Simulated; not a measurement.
Theory: DFT PBE, scalar-relativistic, plane waves, PAW. All cells share a 420 eV cutoff and Γ-centred k meshes spaced at most about 0.3 Å⁻¹ (about 0.25 or finer for metals, 2π included). No spin polarisation.

These are static total energies at zero pressure.

Compare these two cells of MgH, each relaxed at this level.

1.

```cif
data_structure
_symmetry_space_group_name_H-M 'Pnma'
_symmetry_Int_Tables_number 62
_cell_length_a 6.9089
_cell_length_b 3.1140
_cell_length_c 4.7927
_cell_angle_alpha 90.000
_cell_angle_beta 90.000
_cell_angle_gamma 90.000
_cell_volume 103.11
loop_
_atom_site_label
_atom_site_type_symbol
_atom_site_symmetry_multiplicity
_atom_site_Wyckoff_symbol
_atom_site_fract_x
_atom_site_fract_y
_atom_site_fract_z
_atom_site_occupancy
Mg1 Mg 4 c 0.10619 0.75000 0.23336 1
H1 H 4 c 0.85962 0.75000 0.49725 1
```

2.

```cif
data_structure
_symmetry_space_group_name_H-M 'P4/nmm:1'
_symmetry_Int_Tables_number 129
_cell_length_a 2.9869
_cell_length_b 2.9869
_cell_length_c 5.4102
_cell_angle_alpha 90.000
_cell_angle_beta 90.000
_cell_angle_gamma 90.000
_cell_volume 48.27
loop_
_atom_site_label
_atom_site_type_symbol
_atom_site_symmetry_multiplicity
_atom_site_Wyckoff_symbol
_atom_site_fract_x
_atom_site_fract_y
_atom_site_fract_z
_atom_site_occupancy
Mg1 Mg 2 c 0.00000 0.50000 0.75728 1
H1 H 2 c 0.00000 0.50000 0.37620 1
```

Problem. Which is lower in energy, and by how much?

Solution. Cell 1 is lower, by 83 meV/atom. Cell 1 has space group Pnma (No. 62), 12.9 Å³/atom and no gap on its mesh; cell 2 has space group P4/nmm (No. 129), 12.1 Å³/atom and no gap. Counting H atoms around Mg (those within 1.25 times the shortest such distance or 1.15 times the sum of covalent radii), cell 1 has Mg 4 and cell 2 has Mg 5. The lower one is the more open, so pressure narrows the difference. In cell 1, around Mg lie 4 H at 2.04–2.12 Å; around H lie 4 Mg at 2.04–2.12 Å and 2 H at 2.49 Å. In cell 2, around Mg lie 1 H at 2.06 Å and 4 H at 2.23 Å; H is surrounded by 1 Mg at 2.06 Å, 4 Mg at 2.23 Å and 4 H at 2.50 Å. Both come from invented guesses. The lowest form computed isn't among them: it has the cooperite type, space group P4_2/mmc (No. 131), 12.7 Å³/atom and lies 7 meV/atom below the best shown.

With hydrogen, zero-point motion can shift such differences by 10 meV/atom or more. Cells relaxed within their symmetry can be saddle points. Some structure types and database cells were kept out of the candidates from the start, so a known form may be missing.
